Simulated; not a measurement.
Method: DFT PBE, scalar-relativistic, plane waves, PAW. All cells share a 420 eV cutoff and Γ-centred k meshes spaced about 0.3 Å⁻¹ or finer (0.25 for metals, 2π included). No spin polarisation.

All energies are static (0 K, no zero-point motion).

Two relaxed structures of Sn₅H:

1.

```
Sn H
1.0
     1.69204    0.97690   14.41673
    -1.69204    0.97690   14.41673
     0.00000   -1.95380   14.41673
Sn H
5 1
Direct
  0.00000 0.00000 0.00000
  0.60061 0.60061 0.60061
  0.20256 0.20256 0.20256
  0.79744 0.79744 0.79744
  0.39940 0.39940 0.39940
  0.50000 0.50000 0.50000
```

2.

```
Sn H
1.0
    -1.69472    1.69472   12.49460
     1.69472   -1.69472   12.49460
     1.69472    1.69472  -12.49460
Sn H
5 1
Direct
  0.00000 0.00000 0.00000
  0.39681 0.39681 0.00000
  0.60319 0.60319 0.00000
  0.20178 0.20178 0.00000
  0.79822 0.79822 0.00000
  0.50000 0.50000 0.00000
```

Task: Which form is favoured at zero pressure, and by what margin per atom?

Result: Cell 2 is lower, by 9 meV/atom. Cell 1 has space group R-3m (No. 166), 23.8 Å³/atom and no gap on its mesh; cell 2 has space group I4/mmm (No. 139), 23.9 Å³/atom and no gap. Counting Sn atoms around H (those within 1.25 times the shortest such distance or 1.15 times the sum of covalent radii, 1.27 where that leaves under three; the shortest distance is added where it exceeds 1.18 times the sum of covalent radii), cell 1 has H 6 from 2.5 Å and cell 2 has H 6. Even the lower one lies +0.22 eV/atom against the reference forms of the elements (uncorrected), so neither is stable at this level. In cell 1, around Sn on a site of symmetry -3m lie 12 Sn at 3.38–3.46 Å; Sn on a site of symmetry 3m has 12 Sn at 3.38–3.46 Å; H is surrounded by 6 Sn at 2.50 Å; 1 more site not described. In cell 2, Sn on a site of symmetry 4/mmm has 4 H at 2.40 Å and 12 Sn at 3.39–3.52 Å; around Sn on a site of symmetry 4mm lie 1 H at 2.58 Å and 12 Sn at 3.39–3.52 Å; around H lie 4 Sn at 2.40 Å and 2 Sn at 2.58 Å; 1 more site not described. Both come from trial cells of a structure search, whose lowest cell (P-3m1, 33.4 Å³/atom) lies 144 meV/atom below the lower of the two.

For metals, differences of a few meV/atom aren't resolved. With hydrogen, zero-point motion can shift such differences by 10 meV/atom or more. Cells relaxed within their symmetry can be saddle points. Some structure types and database cells were kept out of the candidates from the start, so a known form may be missing.

Run times: 3 of the runs behind this (PBE cell relaxation; inputs of 6 to 12 atoms) took 7.7 to 9.7 min of wall time each, on one thread of Arm Neoverse V2. Launch command: `dft run input.yaml --threads 1 --pin off --max-ram 2560MiB --backend cpu --events-out ev --progress --plain --runs-dir out`. The hosts were shared, so the times are rough. The program was a development build.
